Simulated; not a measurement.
Elements on the sites of an ideal bcc lattice, at a guessed lattice constant:

```yaml
crystal:
  lattice:
    - [7.40958, 0.00000, 0.00000]
    - [0.00000, 7.40958, 0.00000]
    - [0.00000, 0.00000, 7.40958]
  atoms:
    - { symbol: Mg, position: [0.00000, 0.00000, 0.00000] }
    - { symbol: Mg, position: [0.50000, 0.00000, 0.00000] }
    - { symbol: Mg, position: [0.00000, 0.00000, 0.50000] }
    - { symbol: Mg, position: [0.50000, 0.50000, 0.50000] }
    - { symbol: Ca, position: [0.00000, 0.50000, 0.00000] }
    - { symbol: Ca, position: [0.25000, 0.25000, 0.25000] }
    - { symbol: Ca, position: [0.75000, 0.25000, 0.25000] }
    - { symbol: Ca, position: [0.75000, 0.75000, 0.75000] }
    - { symbol: Sc, position: [0.25000, 0.75000, 0.25000] }
    - { symbol: Sc, position: [0.25000, 0.25000, 0.75000] }
    - { symbol: Sc, position: [0.75000, 0.75000, 0.25000] }
    - { symbol: Sc, position: [0.25000, 0.75000, 0.75000] }
    - { symbol: Cu, position: [0.50000, 0.50000, 0.00000] }
    - { symbol: Cu, position: [0.50000, 0.00000, 0.50000] }
    - { symbol: Cu, position: [0.00000, 0.50000, 0.50000] }
    - { symbol: Cu, position: [0.75000, 0.25000, 0.75000] }
```

Cell and atoms were relaxed without symmetry on coarser meshes and computed once more. Method: DFT PBE, scalar-relativistic, plane waves, PAW.

Settings: cutoff 420 eV, Γ-centred mesh 5×5×4 on the computed 16-atom cell, Gaussian smearing of 0.10 eV; no spin polarisation.

The relaxation ran on 2×2×2 (shifted) k points with a smearing of 0.1 eV, from sites shaken by 0.02 Å.

Problem. What does the relaxation give?

Solution. A volume of 24.17 Å³/atom and no gap on the mesh. It lies 0.02 eV/atom above the elements' standard states (static lattices, no corrections for gases). The atoms leave their sites by 0.69 Å (root mean square) and 1.28 Å at most, and the cell stretches by up to 12.2 % at fixed volume, so the lattice hasn't survived.

```xyz
16
Lattice="7.7555 -0.2789 -0.5327 -0.2789 7.5733 -0.0550 -0.5327 -0.0550 6.6312" Properties=species:S:1:pos:R:3 pbc="T T T"
Mg    0.2147    7.1644   -0.0788
Mg    3.6173   -0.0941    0.0890
Mg   -0.0009    7.0227    3.1038
Mg    3.8705    3.5398    3.3834
Ca    6.5609    3.3138    5.2464
Ca    1.7071    2.1565    1.4823
Ca    5.7687    1.5625    1.7088
Ca    4.9102    6.5028    4.2468
Sc    2.1286    5.3189    1.5819
Sc    1.6069    1.8586    4.7381
Sc    5.4467    5.1657    1.0932
Sc    1.7298    5.2022    4.8478
Cu    3.6775    3.5786   -0.2175
Cu    2.9403    0.0741    3.1489
Cu   -0.0587    4.2139    2.9425
Cu    4.1670    1.5577    5.0687
```

The final mesh leaves forces up to 0.15 eV/Å and stresses up to 0.5 GPa: the relaxation ran on a coarser mesh, so the cell's shape, its bonds and its energy belong partly to that mesh.

Spin polarisation was left out, and a magnetic state may lie lower.

Cost: 2 runs of about 9.1 core-minutes in all (earlier runs that led there not counted), on Intel Xeon 6975P-C (Granite Rapids) (shared hosts).